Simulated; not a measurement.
A plane-wave DFT run (scalar-relativistic PAW potentials unless the input names others): input and command.

```yaml
crystal:
  lattice:
    - [3.5390889634, 0.0, 0.0]
    - [0.0, 3.5390889634, 0.0]
    - [0.0, 0.0, 3.5390889634]
  atoms:
    - { symbol: Li, position: [0.5, 0.5, 0.5] }
    - { symbol: Be, position: [0.0, 0.0, 0.0] }
    - { symbol: F, position: [0.0, 0.5, 0.5] }
    - { symbol: F, position: [0.5, 0.5, 0.0] }
    - { symbol: F, position: [0.5, 0.0, 0.5] }
basis:
  ecutwfc: 420
kpoints:
  mp_grid: { grid: [8, 8, 8] }
hamiltonian:
  xc: pbe
scf:
  occupations: { method: gaussian, width: 0.02 }
  max_iter: 50
output:
  forces: true
  eigenvalues: true
  stress: true
relax:
  adjacent_minimum: "off"
  f_tol: 0.005
  max_steps: 80
  cell: { stress_tol: 0.05 }
total_charge: 0.5
```

```bash
dft run input.yaml --threads 1 --pin off --max-ram 3072MiB --backend cpu --events-out ev --progress --plain --runs-dir out
```

Abridged log:
```
The last accepted step is kept in <dir> (removed where the run ends without a failure and the disk answers)
Pseudopotentials: kind: paw
Pseudopotential: Li, paw, valence charge 3, recommended cutoff 420 eV (normal)
Pseudopotential: Be, paw, valence charge 2, recommended cutoff 420 eV (normal)
Pseudopotential: F, paw, valence charge 7, recommended cutoff 420 eV (normal)
Functional definition: PBE
Crystal: 5 atoms, lattice volume = 44.328 Å³
Basis set: ecut = 420 eV, 847 PW (Γ), exchange–correlation on 48×48×48 points (8 copies of the dense FFT grid, shifted against one another)
Bands: 18, of which v1, the nominal top of the filled ones, is band 13 counted from 1 (12 counted from 0)
Symmetry: 48 space group operations
Space group: Pm-3m (ITA 221), of the structure as read, at distance tolerance 3.5e-5 Å
k-points: 35 of 512
Initial density: superposition of atomic densities (neutral atoms scaled as one to the charged cell's electrons: chi_scale 0, normalization atom), corrected by the library's trained network
Initial wavefunctions: pseudopotential atomic-orbital guess
Functional: x = pbe(κ = 0.804, μ = 0.21951497), c = pbe(β = 0.06672455)
SCF iter   1: F=—  HF=-2724.380940 eV  |F-HF|=—  |Δ(HF+E_count)|=         —  Δρ=5.80e-2  dr2=1.02e0  ethr=1.77e-3  ⟨swp⟩=6.4  Hψ=3140  notcnv=0
SCF iter   2: F=—  HF=-2724.147873 eV  |F-HF|=—  |Δ(HF+E_count)|=   2.33e-1  Δρ=2.22e-2  dr2=2.29e-1  ethr=1.77e-3  ⟨swp⟩=2.8  Hψ=1371  notcnv=0  defer=34
SCF iter   3: F=—  HF=-2724.084182 eV  |F-HF|=—  |Δ(HF+E_count)|=   6.37e-2  Δρ=2.96e-3  dr2=5.13e-3  ethr=9.00e-4  ⟨swp⟩=2.9  Hψ=1080  notcnv=0  defer=35
SCF iter   4: F=—  HF=-2724.083576 eV  |F-HF|=—  |Δ(HF+E_count)|=   6.06e-4  Δρ=5.44e-4  dr2=5.70e-5  ethr=2.01e-5  ⟨swp⟩=2.5  Hψ=899  notcnv=0  defer=35
SCF iter   5: F=—  HF=-2724.084965 eV  |F-HF|=—  |Δ(HF+E_count)|=   1.39e-3  Δρ=7.94e-5  dr2=2.46e-6  ethr=2.24e-7  ⟨swp⟩=2.1  Hψ=1022  notcnv=0  defer=35
SCF iter   6: F=-2724.084967 eV  HF=-2724.084967 eV  |F-HF|=7.24e-9  |Δ(HF+E_count)|=   1.26e-6  Δρ=1.37e-5  dr2=2.78e-8  ethr=3.92e-10  ⟨swp⟩=6.7  Hψ=3016  notcnv=0
SCF 1 converged in 6 iterations: F = -2724.084967 eV  dr2 = 2.78e-8
relax step   1: F+E_penalty+E_count = -2724.08496653 eV  Δ(F+E_penalty+E_count) = +0.000e0 eV  max|allowed force component| = 2.585e-29 eV/Å  Δτ_max = 0.0000 Å  P = +6.021 GPa  Ω = 44.328 Å³  (6 SCF iters, dr2 threshold 1.00e-7 eV, accepted)
Crystal: 5 atoms, lattice volume = 45.608 Å³
Basis set: ecut = 420 eV, 895 PW (Γ), exchange–correlation on 48×48×48 points (8 copies of the dense FFT grid, shifted against one another)
Initial density: handed on by an earlier stage of this run
Initial wavefunctions: those handed on with the density
SCF iter   1: F=—  HF=-2723.932527 eV  |F-HF|=—  |Δ(HF+E_count)|=         —  Δρ=4.55e-3  dr2=6.69e-3  ethr=2.87e-5  ⟨swp⟩=1.0  Hψ=3386  notcnv=0
SCF iter   2: F=—  HF=-2723.930606 eV  |F-HF|=—  |Δ(HF+E_count)|=   1.92e-3  Δρ=8.33e-4  dr2=3.97e-4  ethr=2.62e-5  ⟨swp⟩=3.0  Hψ=1215  notcnv=0
   ...
SCF iter   5: F=-2723.717946 eV  HF=-2723.717946 eV  |F-HF|=1.28e-9  |Δ(HF+E_count)|=   3.87e-8  Δρ=3.59e-6  dr2=5.48e-9  ethr=7.45e-10  ⟨swp⟩=2.0  Hψ=1029  notcnv=0
SCF iter   6: F=-2723.717946 eV  HF=-2723.717946 eV  |F-HF|=6.87e-11  |Δ(HF+E_count)|=   1.78e-9  Δρ=7.49e-7  dr2=2.10e-10  ethr=2.15e-11  ⟨swp⟩=1.1  Hψ=1883  notcnv=0
SCF 7 converged in 6 iterations: F = -2723.717946 eV  dr2 = 2.10e-10
relax step   7: F+E_penalty+E_count = -2723.71794613 eV  Δ(F+E_penalty+E_count) = +8.758e-3 eV  max|allowed force component| = 1.901e-29 eV/Å  Δτ_max = 0.0000 Å  P = +0.001 GPa  Ω = 47.407 Å³  energy of the carried Pulay correction = -2.480e-3 eV  (6 SCF iters, dr2 threshold 3.32e-8 eV, accepted)
SCF iter   1: F=—  HF=-2723.721421 eV  |F-HF|=—  |Δ(HF+E_count)|=         —  Δρ=1.56e-4  dr2=1.13e-6  ethr=4.30e-7  ⟨swp⟩=2.1  Hψ=4374  notcnv=0
SCF iter   2: F=—  HF=-2723.720401 eV  |F-HF|=—  |Δ(HF+E_count)|=   1.02e-3  Δρ=7.49e-5  dr2=2.34e-7  ethr=4.43e-9  ⟨swp⟩=2.0  Hψ=1076  notcnv=0
SCF iter   3: F=—  HF=-2723.720413 eV  |F-HF|=—  |Δ(HF+E_count)|=   1.25e-5  Δρ=1.84e-5  dr2=4.26e-8  ethr=9.16e-10  ⟨swp⟩=2.0  Hψ=1038  notcnv=0
SCF iter   4: F=—  HF=-2723.720414 eV  |F-HF|=—  |Δ(HF+E_count)|=   4.55e-7  Δρ=6.50e-6  dr2=6.08e-9  ethr=1.67e-10  ⟨swp⟩=1.6  Hψ=783  notcnv=0
SCF iter   5: F=—  HF=-2723.720414 eV  |F-HF|=—  |Δ(HF+E_count)|=   4.11e-8  Δρ=6.65e-7  dr2=1.11e-10  ethr=2.38e-11  ⟨swp⟩=2.9  Hψ=1077  notcnv=0
SCF iter   6: F=-2723.720414 eV  HF=-2723.720414 eV  |F-HF|=0.00e0  |Δ(HF+E_count)|=  4.31e-10  Δρ=1.02e-7  dr2=8.38e-12  ethr=1.00e-12  ⟨swp⟩=3.6  Hψ=1689  notcnv=0
SCF 8 converged in 6 iterations: F = -2723.720414 eV  dr2 = 8.38e-12
SCF converged after 6 iterations
Free energy (F): -2723.720414 eV
Harris-Foulkes:  -2723.720414 eV  (|F-HF|=0.00e0)
Internal energy: -2723.717471 eV  (E = F + TS)
E sigma→0 (E₀):  -2723.718942 eV
Entropy (-TS):   -0.002943 eV (-0.589 meV/atom)
Fermi energy:    1.315330 eV
--- Forces (eV/Å), atoms counted from 1 ---
  atom   1  Li     0.00000000     0.00000000     0.00000000
  atom   2  Be     0.00000000     0.00000000     0.00000000
  atom   3  F      0.00000000     0.00000000     0.00000000
  atom   4  F      0.00000000     0.00000000     0.00000000
  atom   5  F      0.00000000     0.00000000     0.00000000
--- Stress (GPa, compression-positive) ---
        0.040338       0.000000       0.000000
        0.000000       0.040338       0.000000
        0.000000       0.000000       0.040338
  P = ⅓ Tr σ = 0.0403 GPa (0.403 kbar)
--- Relaxed structure (6 steps of the walk, 6 accepted, 2 SCFs on fresh bases) ---
  F+E_penalty+E_count = -2723.72041381 eV   max|allowed force component| = 1.835e-29 eV/Å   (the final SCF, on the basis selected at the relaxed cell)
  cell:  # Å, volume = 47.4068 Å³
    - [3.61920804, 0.0, 0.0]
    - [0.0, 3.61920804, 0.0]
    - [0.0, 0.0, 3.61920804]
  atoms:
    - { symbol: Li, position: [0.50000000, 0.50000000, 0.50000000] }
    - { symbol: Be, position: [0.0, 0.0, 0.0] }
    - { symbol: F, position: [0.0, 0.50000000, 0.50000000] }
    - { symbol: F, position: [0.50000000, 0.50000000, 0.0] }
    - { symbol: F, position: [0.50000000, 0.0, 0.50000000] }
```

Q: Find the fault.

A: The fault is a net charge on a solid that should be neutral, 0.5 electrons a cell too few, offset by a uniform background, so that energy and pressure hang on that convention (total_charge: not typed → 0.5, the first being the value of the sound run). Setting it back cures it. The run converged all the same, with a total energy on another zero, a relaxed volume of 9.48 Å³/atom, pressure 0.04 GPa (with the neutralising background of the charged cell), largest force 0.000 eV/Å, no gap on the mesh, so convergence alone doesn't show that an input is right. A reference run from the same start on usual settings converged, and the end of its own relaxation has a relaxed volume of 8.88 Å³/atom, pressure 0.01 GPa, largest force 0.000 eV/Å, gap on the mesh 1.60 eV.

It took 15 s on 1 thread of Arm Neoverse V2, with other jobs on the host, peak memory 0.32 GiB.